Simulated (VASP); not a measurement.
# PbSe: single point with r2SCAN+D3(BJ)

**Measured values to compare with.**

A printed reference work, monograph reports, for a bulk crystal of PbSe at 4.2 K: band gap 0.15 eV (direct).

The system is PbSe.

```xyz
2
Lattice="0.0000 3.0896 3.0896 3.0896 0.0000 3.0896 3.0896 3.0896 0.0000" Properties=species:S:1:pos:R:3 pbc="T T T"
Pb    0.0000    0.0000    0.0000
Se    3.0896    3.0896    3.0896
```

```yaml
Program: VASP 6.6.1
Task: single point
Functional: r2SCAN
Dispersion: D3(BJ)
Potentials_or_basis: VASP PAW PBE potentials, release 64 (Pb_d, Se)
Cutoff: 550 eV
k_mesh: 6 × 6 × 6
Occupations: methfessel-paxton, width 0.025 eV
Spin: no spin polarisation
Dipole_correction: no
Further_INCAR_settings: ALGO = Normal; EDIFF = 1e-06; NBANDS = 17
```

The pressure is -1.0 GPa, the band gap on the k mesh is 0.67 eV and the dispersion energy per atom is -0.169 eV.

Levels at points of the mesh, in eV from the valence-band top:
| k point | band 7 | band 8 | band 9 | band 10 | band 11 | band 12 | band 13 | band 14 |
| --- | --- | --- | --- | --- | --- | --- | --- | --- |
| (0.00, 0.00, 0.00) | -6.38 | -1.87 | -1.87 | -1.87 | 5.00 | 5.00 | 5.00 | 7.04 |
| (0.50, 0.00, 0.00) | -8.88 | -1.47 | -1.47 | 0.00 | 0.67 | 2.00 | 2.00 | 9.07 |
| (0.50, 0.50, 0.00) | -7.48 | -4.89 | -3.19 | -3.19 | 4.16 | 5.91 | 5.91 | 6.37 |

Run time: 66 s on 1 thread of Intel Xeon 8481C, with other jobs on the host, peak memory 0.22 GiB.

Measured gap of PbSe: 0.15 eV (direct; 4.2 K; a printed reference work, monograph). This calculation gives 0.67 eV (+0.52 eV). 2 values of this kind are on record (0.15 to 0.28 eV); this one was drawn at random. Spin-orbit coupling on Pb, Se is left out. The value is that of r2SCAN+D3(BJ) on a finite k mesh, which can miss the band edges, without temperature or zero-point motion.

Caveat: the PAW data sets were made with another functional, which shifts forces and pressure a little; spin-orbit coupling is left out, which moves the levels of the heavy elements.
